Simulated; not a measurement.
**Hf started in the widest void in monoclinic HfO2, 97 atoms, charge +1 (first site at 0.556, 0.282, 0.501 in fractions of the cell)**

All numbers come from an electronic-structure code (PAW, plane waves, no spin–orbit coupling) at the single k point (¼, ¼, ¼) without its symmetry partners. The atoms were relaxed with PBEsol in a fixed cell; other functionals are single points on those atoms unless said otherwise. The valence top and gap of the host come from its small cell on a dense mesh, with the band extrema sought between the mesh points, lined up by the mean potential, PBEsol gap 3.97 eV, HSE06 gap 5.67 eV, r²SCAN gap 4.58 eV. The charge correction uses an assumed dielectric constant of 18.

Cell: a = 10.192 Å, b = 10.353 Å, c = 10.541 Å, α = 90.00°, β = 99.61°, γ = 90.00°.

Nearest atoms after relaxation, from the placed atom (for vacancies from the middle of the vacant sites): O at 2.10 Å, O at 2.14 Å, O at 2.15 Å, O at 2.16 Å, O at 2.23 Å, O at 2.32 Å, O at 2.48 Å, Hf at 2.58 Å.

Chemical potentials μ are those of reference phases of the elements at zero temperature by the same functional (the usual solids, diamond for C, grey Sn, and the molecules H2, N2, O2, F2, Cl2, Br2 and S8).

| functional | E(defect) − E(host) − Σ nμ + q·E_VBM (eV) | monopole (eV) | alignment (eV) | formation energy at E_F = VBM (eV) | moment (μB) | wall time, shared host |
| --- | --- | --- | --- | --- | --- | --- |
| PBEsol | 0.91 | 0.11 | 0.34 | 1.36 | 1.0 | 27 s on NVIDIA H100 (relaxation) |

Q: Estimate the formation energy and moment that HSE06 gives on these atoms.

A: 1.32 eV at E_F = VBM (0.88 eV before the monopole term 0.11 eV and the alignment 0.33 eV), moment 1.0 μB. r²SCAN gives 1.77 eV.

HSE06 one-electron levels near the gap (the ten most localised at most), from the host's valence top, not corrected for the charge's images:

| level (eV) | spin | filling | atoms sharing it | element of the atom with most weight |
| --- | --- | --- | --- | --- |
| -0.26 | down | 1.00 | 35.3 | spread |
| -0.26 | up | 1.00 | 35.5 | spread |
| -0.08 | down | 1.00 | 33.4 | spread |
| -0.08 | up | 1.00 | 33.5 | spread |
| -0.06 | up | 1.00 | 34.8 | spread |
| -0.05 | down | 1.00 | 34.0 | spread |
| 3.90 | up | 1.00 | 7.7 | Hf |
| 4.18 | down | 1.00 | 7.9 | Hf |
| 4.19 | up | 1.00 | 7.6 | Hf |
| 5.60 | down | 0.00 | 19.2 | Hf |

r²SCAN one-electron levels near the gap (the ten most localised at most), from the host's valence top, not corrected for the charge's images:

```tsv
level (eV)	spin	filling	atoms sharing it	element of the atom with most weight
-0.24	down	1.00	35.5	spread
-0.24	up	1.00	35.7	spread
-0.07	up	1.00	33.5	spread
-0.07	down	1.00	33.8	spread
-0.05	down	1.00	35.1	spread
-0.05	up	1.00	35.5	spread
3.36	up	1.00	7.9	Hf
3.63	up	1.00	7.7	Hf
3.63	down	1.00	8.5	Hf
4.50	down	0.00	17.9	Hf
```

All elements are taken at their own reference at once; growth conditions shift these energies, within the limits that competing phases set.

One k point and a cell of this size can leave errors of several tenths of an eV in such numbers.
